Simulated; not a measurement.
# WC-type LuP

Computed with an electronic-structure code (plane waves, PAW, 420 eV cutoff): PBE, scalar-relativistic, no spin polarisation, 10×10×10 k-mesh, Gaussian smearing of 0.05 eV. The datasets are the program's generated set soft_2.

```xyz
2
Lattice="3.8194 0.0000 0.0000 -1.9097 3.3077 0.0000 0.0000 0.0000 3.4757" Properties=species:S:1:pos:R:3 pbc="T T T"
Lu    0.0000    0.0000    0.0000
P     1.9097    1.1026    1.7379
```

This is a trial structure: such lanthanide and actinide compounds mostly take the rock-salt structure.

The run above is the reference. The same cell was run again with other input settings; several of them aren't fit for production, so the rows show the settings' effect and aren't properties of the material.

```tsv
keys changed	outcome	ΔE (meV/atom)	P (GPa)	gap on the mesh (eV)	cell moment (μB)	largest force component (eV/Å)	SCF iterations	rough core-seconds	new warnings
none (reference)	converged	0.0	0.0	metal	–	0.000	–	–	–
scf.convergence.dr2_threshold: 1e-11; scf.occupations.width: 0.05 → null; scf.occupations.method: "gaussian" → "tetrahedron_uncorrected"; kpoints.mp_grid.grid: [10, 10, 10] → [3, 3, 3]	converged	125.0	1.1	0.33	–	0.000	10	1.1	band table not solved further
accuracy: "high"; scf.convergence.dr2_threshold: 1e-06	converged	0.0	0.0	metal	–	0.000	6	6	force scf threshold loose; stress scf threshold loose
scf.initial_density.chi_scale: 0.1; scf.occupations.width: 0.05 → 0.1	converged	0.0	0.0	metal	–	0.000	8	10	–
```

These changes also left energy (to 0.1 meV/atom), pressure, gap, moment and forces as in the reference: accuracy: "low"; scf.algorithm: "density_mixing" | scf.mixing.preconditioner: "kerker".

ΔE is the energy with the smearing extrapolated to zero. It is left out where the change alters the Hamiltonian or the spin treatment. The varied runs start from atomic densities (corrected by the program's trained start where that serves), with the default search for lower states unless a row changes it.

(1) What happens with these changes: hamiltonian.xc: "pbe" → "pbesol"; basis.xc_grid: 1?

Answer:

(1) outcome converged, P (GPa) -3.4, gap on the mesh (eV) metal, largest force component (eV/Å) 0.000, SCF iterations 7, rough core-seconds 6.

Changing scf.mixing.preconditioner only steers the path to self-consistency, so the energy stays within 0.5 meV/atom.

3 further runs (cut off, refused for memory, with changed atoms or starts, or in doubt) are left out.

Of the reference: For elements this heavy, spin–orbit coupling would shift levels and gaps; it isn't included here.

Hardware for the timed runs behind this: 2 threads of Arm Neoverse V2. The hosts were shared with other jobs. The program was a development build.
